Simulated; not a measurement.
**Al4FeCo3: computed properties**

Theory: DFT PBE, scalar-relativistic, plane waves, PAW.

Cutoff 420 eV; k points 10×10×8 on the computed 8-atom cell (Γ-centred); Gaussian smearing, width 0.10 eV; no spin polarisation.

The structure is relaxed at this level of theory with its symmetry kept, and needn't be the ground state of this composition.

Space group P4/mmm (No. 123), tetragonal, a = 4.036 Å, c = 5.711 Å. Around Al lie 2 Fe at 2.46 Å, 6 Co at 2.46–2.48 Å and 6 Al at 2.82–2.89 Å; Fe is surrounded by 8 Al at 2.46 Å and 6 Co at 2.85–2.86 Å; Co on its first site has 8 Al at 2.46 Å, 4 Fe at 2.85 Å and 2 Co at 2.86 Å; Co on its second site is surrounded by 8 Al at 2.48 Å and 6 Co at 2.85–2.86 Å; Co on its third site is surrounded by 8 Al at 2.48 Å, 4 Co at 2.85 Å and 2 Fe at 2.86 Å.

| Property | Result |
| --- | --- |
| Volume per atom | 11.63 Å³ |
| Formation energy from the elements' standard states (uncorrected) | -0.538 eV/atom |
| Kohn–Sham band gap | none (metal) |
| Density of states at the Fermi level | 2.6 states/eV per cell |
| Orbital (Löwdin) character within 0.5 eV of the Fermi level | Co 3d 48 %, Fe 3d 39 %, Al 3p 8 % |
| Bader charge by site (e) | Al (4 in the cell) 1.81, Fe (1 in the cell) -1.85, Co (1 in the cell) -1.89, Co (1 in the cell) -1.72, Co (1 in the cell) -1.79 |

A magnetic start lost its moments in a first run, so spin was left out; other magnetic orders weren't tried.

The cell was found from a structure generator's guess, not taken from experiment. Löwdin shares on free-atom orbitals overweight diffuse shells.

Wall-clock times with 8 atoms in the input, where recorded: PBE cell relaxation, 1.7 min; PBE single point (2 runs), 54 s to 4.8 min each. They ran on one thread of Intel Xeon Platinum 8259CL (Skylake/Cascade Lake). Launch command: `dft run input.yaml --threads 1 --pin off --max-ram 2560MiB --backend cpu --events-out ev --progress --plain --runs-dir out`. This isn't a like-for-like benchmark. The hosts were shared, so the times are rough. The program was a development build.
